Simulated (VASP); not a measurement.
## NdN in VASP: the effect of functional

NdN:

```
Nd N
1.0
     0.00000    2.56600    2.56600
     2.56600    0.00000    2.56600
     2.56600    2.56600    0.00000
Nd N
1 1
Direct
  0.50000 0.50000 0.50000
  0.00000 0.00000 0.00000
```

The cell comes from a database or a generator and needn't be the stable form of this composition.

Alike in all runs:

* Program: VASP 6.6.1
* Task: band structure
* Potentials or basis: VASP PAW PBE potentials, release 64 (Nd, N)
* Cutoff: 520 eV
* k mesh: 7 × 7 × 7
* Occupations: fermi-dirac, width 0.05 eV
* Spin: collinear spin, ferromagnetic start
* Starting moments: [3.0, 0.0] μB

**Question.** One run gave: pressure -1.8 GPa. Which functional did it use?
A. PW91
B. r2SCAN
C. RPBE
D. SCAN
E. revPBE

**Answer.** B.

| functional | pressure (GPa) |
| --- | --- |
| LDA | -14.3 |
| PBEsol | -9.0 |
| RPBE | 0.8 |
| revPBE | -0.1 |
| BLYP | 3.8 |
| AM05 | -11.0 |
| PW91 | -2.4 |
| r2SCAN | -1.8 |
| SCAN | -2.6 |
| TPSS | -2.4 |

Caveats: the magnetic or orbital state may not be the lowest; the PAW data sets were made with another functional, which shifts forces and pressure a little.

Runs at the PBE level aren't shown here.

Cost: 10 timed runs behind this (inputs of 2 atoms) took 2.5 to 9.7 min of wall time each (median 3.4 min), on one MPI rank of Intel Xeon Platinum 8375C (Ice Lake). Of these: AM05 band structure, 2.5 min; r2SCAN band structure, 9.7 min. The times give a sense of scale, and aren't a controlled comparison. The hosts were shared, so the times are rough.
